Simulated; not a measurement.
Method: DFT PBE, scalar-relativistic, plane waves, PAW. Several structures of Ga2S from a search were relaxed, and the powder pattern of one of them was computed from 10° to 70° in 2θ (λ = 1.5406 Å).

Cu Kα1 powder pattern (kinematic, no thermal factors).
| 2θ (°) | relative intensity |
| --- | --- |
| 18.18 | 4 |
| 20.74 | 33 |
| 24.68 | 100 |
| 25.98 | 42 |
| 27.71 | 2 |
| 31.89 | 32 |
| 36.83 | 6 |
| 38.35 | 11 |
| 38.83 | 72 |
| 40.63 | 16 |
| 42.20 | 8 |
| 45.04 | 20 |
| 45.62 | 25 |
| 46.30 | 9 |
| 50.22 | 26 |
| 50.61 | 7 |
| 51.00 | 20 |
| 53.42 | 14 |
| 54.76 | 26 |
| 56.16 | 6 |
| 56.57 | 10 |
| 57.23 | 10 |
| 57.92 | 3 |
| 59.37 | 1 |
| 60.91 | 3 |
| 63.26 | 6 |
| 63.88 | 3 |
| 64.70 | 9 |
| 65.36 | 1 |
| 66.65 | 2 |
| 67.67 | 2 |
| 68.47 | 2 |

**Question.** Which structure gives it?
A.

Space group Cmme (No. 67). a = 6.855 Å, b = 8.559 Å, c = 4.877 Å, α = 90.00°, β = 90.00°, γ = 90.00°
```json
{"atom": "Ga", "site": "8m", "symmetry": "m..", "x": "0.5000", "y": "0.8967", "z": "0.6858"}
{"atom": "S", "site": "4a", "symmetry": "222", "x": "0.2500", "y": "0.0000", "z": "0.0000"}
```

B.

Space group C222 (No. 21). a = 4.389 Å, b = 6.026 Å, c = 4.762 Å, α = 90.00°, β = 90.00°, γ = 90.00°
```json
{"atom": "Ga", "site": "4k", "symmetry": "..2", "x": "0.2500", "y": "0.2500", "z": "0.3522"}
{"atom": "S", "site": "2a", "symmetry": "222", "x": "0.0000", "y": "0.0000", "z": "0.0000"}
```

C.

Space group P-3m1 (No. 164). a = 3.747 Å, b = 3.747 Å, c = 4.955 Å, α = 90.00°, β = 90.00°, γ = 120.00°
```json
{"atom": "Ga", "site": "2d", "symmetry": "3m.", "x": "0.6667", "y": "0.3333", "z": "0.6874"}
{"atom": "S", "site": "1a", "symmetry": "-3m.", "x": "0.0000", "y": "0.0000", "z": "0.0000"}
```

**Answer.** A. Its strongest line, at 2θ = 24.68°, has d = λ/(2 sin θ) = 3.604 Å and is the (1 1 1) reflection of the conventional Cmme cell with a = 6.855 Å, b = 8.559 Å, c = 4.877 Å. The others have their strongest lines at 31.4° (C222); 33.0° (P-3m1). In energy it is the lowest of those shown.

These are computed cells and needn't be stable.

Time and hardware: 3 of the runs behind this (PBE cell relaxation; inputs of 3 to 6 atoms) needed 51 s to 2 min of wall time each, on one thread of Intel Xeon 6975P-C (Granite Rapids). Launch command: `dft run input.yaml --threads 1 --pin off --max-ram 2560MiB --backend cpu --events-out ev --progress --plain --runs-dir out`. The hosts were shared with other jobs. The program was a development build.
